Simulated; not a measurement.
FeP, one cell by several methods

```
CELL_PARAMETERS angstrom
0.00000 2.34567 2.34567
2.34567 0.00000 2.34567
2.34567 2.34567 0.00000
ATOMIC_POSITIONS crystal
Fe 0.00000 0.00000 0.00000
P 0.50000 0.50000 0.50000
```

Atom numbers follow the list: Fe1, P2.

The structure comes from a relaxation in the same program, started in the rocksalt type, and has space group Fm-3m. Whether it is a known phase or the ground state wasn't checked.

Other magnetic orders may lie lower; this is the state that the run reached.

Levels of theory: DFT, PBE, PAW with the program's default frozen-core files, scalar-relativistic; DFT, PBE, all-electron PAW with datasets made for the crystal, scalar-relativistic; DFT, PBE, all-electron LAPW, scalar-relativistic.

For PAW: a Γ-centred 13×13×13 k mesh, Fermi–Dirac smearing of 0.05 eV, cutoff 420 eV, spin-polarised from start moments Fe1 3 μB. The crystal-made all-electron datasets (AE datasets) take a cutoff of 280 eV at this cell. LAPW targets a basis error of 1 meV/atom. The runs share mesh, smearing and spin set-up. Plane-wave (PAW) pressures include the program's estimate of the Pulay term.

Stress and pressure are positive in compression.

Levels count from the Fermi level.

```
                              quantity     PAW  AE datasets    LAPW
                        pressure (GPa)    0.02         0.06    0.06
               moment of the cell (μB)   1.785        1.787   1.788
highest filled spin-up level at X (eV)  -0.398       -0.395  -0.395
  lowest empty spin-up level at X (eV)   3.157        3.157   3.157
highest filled spin-up level at Γ (eV)  -2.546       -2.541  -2.541
  lowest empty spin-up level at Γ (eV)   1.212        1.208   1.208
highest filled spin-up level at U (eV)  -0.526       -0.523  -0.523
  lowest empty spin-up level at U (eV)   0.564        0.564   0.564
```

PAW's pressure differs from the LAPW value by -0.04 GPa.

Timing: 3 timed runs behind this (inputs of 2 atoms) needed 28 to 46 s of wall time each, on one thread (processor not recorded). The program was a development build.
